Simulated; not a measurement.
BeF2 in the fluorite structure, relaxed with r2SCAN: it is cubic, Fm-3m (No. 225); conventional cell a = 4.522 Å, 7.71 Å³ an atom. Be is surrounded by 8 F at 1.96 Å; F is surrounded by 4 Be at 1.96 Å. One-shot G0W0@PBE on a 6×6×6 mesh (contour deformation, no spin-orbit coupling), from a PBE gap of 6.410 eV over the mesh points (the G0W0 gap is indirect on the mesh); the number N of bands summed and the screening cutoff rise together. The calculation is spin-unpolarised, and the structure need not be a phase that has been made.

```tsv
N	cutoff (eV)	1000/N	G0W0 gap (eV)
45	80	22.222	9.436
94	140	10.638	9.536
```

**Lay a straight line in 1000/N through these rows.** The slope is -0.0086 eV per unit of 1000/N and the intercept 9.628 eV.

**Predict the gap at N = 167 (210 eV).** 9.628 + (-0.0086) × 5.988 = 9.577 eV; the run gives 9.703 eV, +0.126 eV from the line.

**With that run's result added, what limit do the last two rows suggest?** Their slope is (9.703 − 9.536)/(5.988 − 10.638) = -0.0359, which meets 1/N = 0 at 9.92 eV, against 9.628 eV from the first line. The slope steepens, so 1/N isn't yet asymptotic and the true limit probably lies higher still; the k mesh isn't extrapolated.

Run times: 3 timed runs behind this (inputs of 3 atoms) needed 5.7 to 37 s of wall time each, on 2 threads of Arm Neoverse V1. Launch command: `dft run input.yaml --threads 2 --pin off --max-ram 3686MiB --backend cpu --events-out ev --progress --plain --runs-dir out`. The hosts were shared, so the times are rough. The program was a development build.
